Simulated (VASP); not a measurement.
# CdTe (F-43m) in VASP: notebook, part 3 of 3

VASP 6.6.1. Earlier steps stand in the parts before.

## 4. Single point, PBE (32.99 Å³/atom)

This run uses another cell than the first one, of 32.99 Å³/atom.

File INCAR:

```
SYSTEM = CdTe
PREC = Accurate
ENCUT = 500
EDIFF = 1E-6
ISMEAR = 0
SIGMA = 0.02
LREAL = .False.
LASPH = .True.
NELM = 120
ALGO = Normal
ISIF = 2
LWAVE = .False.
LCHARG = .False.
GGA = PE
NBANDS = 16
GGA_COMPAT = .False.
```

File KPOINTS:

```
regular mesh
0
Gamma
  10 10 10
  0 0 0
```

File POSCAR:

```
CdTe
1.0
    0.0000000000      3.2070809946      3.2070809946
    3.2070809946      0.0000000000      3.2070809946
    3.2070809946      3.2070809946      0.0000000000
Cd Te
1 1
Direct
    0.0000000000      0.0000000000      0.0000000000
    0.2500000000      0.2500000000      0.2500000000
```

Command:

```
> cat potpaw_PBE.64/Cd/POTCAR potpaw_PBE.64/Te/POTCAR > POTCAR
> mpirun -np 1 vasp_std > vasp.out
```

It took 89 s on 1 thread of Intel Xeon 8481C, shared host; peak memory 0.23 GiB.

It converged, with:

```
Free energy            : -4.7310 eV
Pressure               : 4.3 GPa
Band gap on the k mesh : 0.87 eV
```

Levels at points of the mesh, in eV from the valence-band top:
```csv
k point,band 5,band 6,band 7,band 8,band 9,band 10,band 11,band 12,band 13,band 14
"(0.00, 0.00, 0.00)",-8.11,-8.11,0.00,0.00,0.00,0.87,4.58,4.58,4.58,7.50
"(0.50, 0.00, 0.00)",-8.10,-7.74,-4.61,-0.82,-0.82,1.85,5.17,5.17,7.10,8.77
"(0.50, 0.50, 0.00)",-8.08,-7.58,-4.46,-1.97,-1.97,2.54,2.66,9.01,9.29,9.29
```

Caveat: the cell stands under pressure; spin-orbit coupling is left out, which moves the levels of the heavy elements.

## 5. Relaxation of cell and atoms, PBE

This run uses another cell than the first one, of 32.92 Å³/atom.

File INCAR:

```
  ALGO = Normal
  EDIFF = 1E-7
  EDIFFG = -0.002
  ENCUT = 500
  GGA = PE
  GGA_COMPAT = F
  IBRION = 2
  ISIF = 3
  ISMEAR = 0
  LASPH = T
  LCHARG = F
  LREAL = F
  LWAVE = F
  NELM = 120
  NELMIN = 4
  NSW = 100
  PREC = Accurate
  SIGMA = 0.02
```

File KPOINTS:

```
k-points
0
Gamma
  8 8 8
```

File POSCAR:

```
CdTe
1.0
    0.0000000000      3.2050000000      3.2050000000
    3.2050000000      0.0000000000      3.2050000000
    3.2050000000      3.2050000000      0.0000000000
Cd Te
1 1
Direct
    0.0000000000      0.0000000000      0.0000000000
    0.2500000000      0.2500000000      0.2500000000
```

Command:

```
> cat potpaw_PBE.64/Cd/POTCAR potpaw_PBE.64/Te/POTCAR > POTCAR
> mpirun -np 1 vasp_std > vasp.out
```

Run time: 2.3 min. Hardware: 1 thread of Intel Xeon 8481C, shared host; peak memory 0.23 GiB.

Results (log left out):

| Property | Result |
| --- | --- |
| Free energy | -4.8112 eV |
| Relaxed volume | 36.30 Å³/atom |
| Relaxed cell | a = 4.682 Å, b = 4.682 Å, c = 4.682 Å, α = 60.00°, β = 60.00°, γ = 60.00° |
| Space group after relaxing (to 0.1 Å) | F-43m (No. 216) |
| Energy gained by relaxing | 42.2 meV/atom |
| Ionic steps | 5 |
| Pressure after relaxing | 0.0 GPa |
| Band gap on the k mesh | 0.58 eV |

The path:
```
step  energy change (eV)  largest force (eV/Å)  pressure (GPa)  volume (Å³)
   1              0.0000                0.0000            4.39        65.84
   2             -0.0773                0.0000           -1.01        74.82
   3             -0.0845                0.0000            0.02        72.57
   4             -0.0845                0.0000           -0.05        72.70
   5             -0.0845                0.0000            0.01        72.59
```

Final structure:
```yaml
crystal:
  lattice:
    - [0.00000, 3.31095, 3.31095]
    - [3.31095, 0.00000, 3.31095]
    - [3.31095, 3.31095, 0.00000]
  atoms:
    - { symbol: Cd, position: [0.00000, 0.00000, 0.00000] }
    - { symbol: Te, position: [0.25000, 0.25000, 0.25000] }
```

Levels at points of the mesh, in eV from the valence-band top:
| k point | band 6 | band 7 | band 8 | band 9 | band 10 | band 11 | band 12 | band 13 |
| --- | --- | --- | --- | --- | --- | --- | --- | --- |
| (0.00, 0.00, 0.00) | -7.87 | 0.00 | 0.00 | 0.00 | 0.58 | 4.64 | 4.64 | 4.64 |
| (0.50, 0.00, 0.00) | -7.57 | -4.07 | -0.68 | -0.68 | 1.75 | 5.21 | 5.21 | 7.01 |
| (0.50, 0.50, 0.00) | -7.45 | -4.01 | -1.65 | -1.65 | 2.67 | 2.74 | 8.50 | 8.80 |

Caveat: semilocal functionals underestimate gaps, and a narrow one can read as zero; spin-orbit coupling is left out, which moves the levels of the heavy elements.

## 6. Single point, PBE (36.97 Å³/atom)

This run uses another cell than the first one, of 36.97 Å³/atom.

File INCAR:

```
SYSTEM = CdTe
  ALGO = Normal
  EDIFF = 1E-6
  ENCUT = 500
  GGA = PE
  GGA_COMPAT = .False.
  ISIF = 2
  ISMEAR = 0
  LASPH = .True.
  LCHARG = .False.
  LREAL = .False.
  LWAVE = .False.
  NBANDS = 16
  NELM = 120
  PREC = Accurate
  SIGMA = 0.01
```

File KPOINTS:

```
k-points
0
Gamma
  10 10 10
  0 0 0
```

File POSCAR:

```
CdTe
1.0
    0.0000000000      3.3314210173      3.3314210173
    3.3314210173      0.0000000000      3.3314210173
    3.3314210173      3.3314210173      0.0000000000
Cd Te
1 1
Direct
    0.0000000000      0.0000000000      0.0000000000
    0.2500000000      0.2500000000      0.2500000000
```

Potentials or basis: VASP PAW PBE potentials, release 64 (Cd, Te).

Command:

```
> cat potpaw_PBE.64/Cd/POTCAR potpaw_PBE.64/Te/POTCAR > POTCAR
> mpirun -np 1 vasp_std > vasp.out
```

It took 36 s on 1 thread of Intel Xeon 8481C, shared host; peak memory 0.23 GiB.

The run converged. Its results:

```
Free energy            : -4.8105 eV
Pressure               : -0.6 GPa
Band gap on the k mesh : 0.52 eV
```

Levels at points of the mesh, in eV from the valence-band top:
```csv
k point,band 6,band 7,band 8,band 9,band 10,band 11,band 12,band 13
"(0.00, 0.00, 0.00)",-7.83,0.00,0.00,0.00,0.52,4.65,4.65,4.65
"(0.50, 0.00, 0.00)",-7.54,-3.98,-0.66,-0.66,1.73,5.21,5.21,6.97
"(0.50, 0.50, 0.00)",-7.43,-3.92,-1.60,-1.60,2.66,2.78,8.41,8.71
```

Caveat: semilocal functionals underestimate gaps, and a narrow one can read as zero; spin-orbit coupling is left out, which moves the levels of the heavy elements.

## 7. Single point, PBE (38.42 Å³/atom)

This run uses another cell than the first one, of 38.42 Å³/atom.

File INCAR:

```
ALGO     = Normal         # electronic algorithm
EDIFF    = 1E-6           # SCF threshold, eV
ENCUT    = 500            # plane-wave cutoff, eV
GGA      = PE             # functional
GGA_COMPAT= False        
ISIF     = 2              # what is computed and relaxed
ISMEAR   = 0              # smearing method
LASPH    = True           # aspherical terms in the spheres
LCHARG   = False          # write CHGCAR
LREAL    = False          # projectors in reciprocal space
LWAVE    = False          # write WAVECAR
NBANDS   = 16             # bands
NELM     = 120            # most SCF steps
PREC     = Accurate       # precision mode
SIGMA    = 0.02           # smearing width, eV
```

File KPOINTS:

```
k-points
0
Gamma
  10 10 10
```

File POSCAR:

```
CdTe
1.0
    0.0000000000      3.3744118366      3.3744118366
    3.3744118366      0.0000000000      3.3744118366
    3.3744118366      3.3744118366      0.0000000000
Cd Te
1 1
Direct
    0.0000000000      0.0000000000      0.0000000000
    0.2500000000      0.2500000000      0.2500000000
```

Command:

```
> cat potpaw_PBE.64/Cd/POTCAR potpaw_PBE.64/Te/POTCAR > POTCAR
> mpirun -np 1 vasp_std > vasp.out
```

Wall time 21 s (1 thread of Intel Xeon 8481C, shared host); peak memory 0.23 GiB.

It converged, with:

| Property | Result |
| --- | --- |
| Free energy | -4.7895 eV |
| Pressure | -1.7 GPa |
| Band gap on the k mesh | 0.41 eV |

Levels at points of the mesh, in eV from the valence-band top:
```csv
k point,band 5,band 6,band 7,band 8,band 9,band 10,band 11,band 12,band 13,band 14
"(0.00, 0.00, 0.00)",-7.76,-7.76,0.00,0.00,0.00,0.41,4.66,4.66,4.66,7.28
"(0.50, 0.00, 0.00)",-7.75,-7.50,-3.79,-0.61,-0.61,1.69,5.21,5.21,6.89,8.28
"(0.50, 0.50, 0.00)",-7.74,-7.40,-3.76,-1.49,-1.49,2.64,2.85,8.23,8.52,8.52
```

Caveat: semilocal functionals underestimate gaps, and a narrow one can read as zero; spin-orbit coupling is left out, which moves the levels of the heavy elements.

## 8. The runs side by side

| task | cell | k mesh | smearing | gap on the mesh (eV) | pressure (GPa) |
| --- | --- | --- | --- | --- | --- |
| single point | a = 4.817 Å, angles 60.0°, 2 atoms | 10 × 10 × 10 | gaussian 0.02 eV | 0.34 | -2.4 |
| single point | a = 4.680 Å, angles 60.0°, 2 atoms | 10 × 10 × 10 | gaussian 0.02 eV | 0.58 | 0.1 |
| single point | a = 4.535 Å, angles 60.0°, 2 atoms | 10 × 10 × 10 | gaussian 0.02 eV | 0.87 | 4.3 |
| relaxation of cell and atoms | relaxed from a = 4.533 Å, angles 60.0°, 2 atoms | 8 × 8 × 8 | gaussian 0.02 eV | 0.58 | 0.0 |
| single point | a = 4.711 Å, angles 60.0°, 2 atoms | 10 × 10 × 10 | gaussian 0.01 eV | 0.52 | -0.6 |
| single point | a = 4.772 Å, angles 60.0°, 2 atoms | 10 × 10 × 10 | gaussian 0.02 eV | 0.41 | -1.7 |

Alike in all rows: level PBE; potentials or basis VASP PAW PBE potentials, release 64 (Cd, Te); no spin polarisation; cutoff (eV) 500.

Caveats: spin-orbit coupling is left out, which moves the levels of the heavy elements; semilocal functionals underestimate gaps, and a narrow one can read as zero (at least some runs); the cell stands under pressure (at least some runs).

Total energies depend on the potentials used, so only differences within one code and one set of settings carry meaning.

## 9. How close it comes

Step 3. Measured gap of CdTe: 1.607 eV (0 K; a printed reference work, data compilation). This calculation gives 0.58 eV (-1.02 eV). So large a miss can be the level of theory's own, or it may mean another phase, state or a wrong row. Spin-orbit coupling on Cd, Te is left out. The value is that of PBE, without temperature or zero-point motion. Semilocal functionals fall short of measured gaps as a rule.
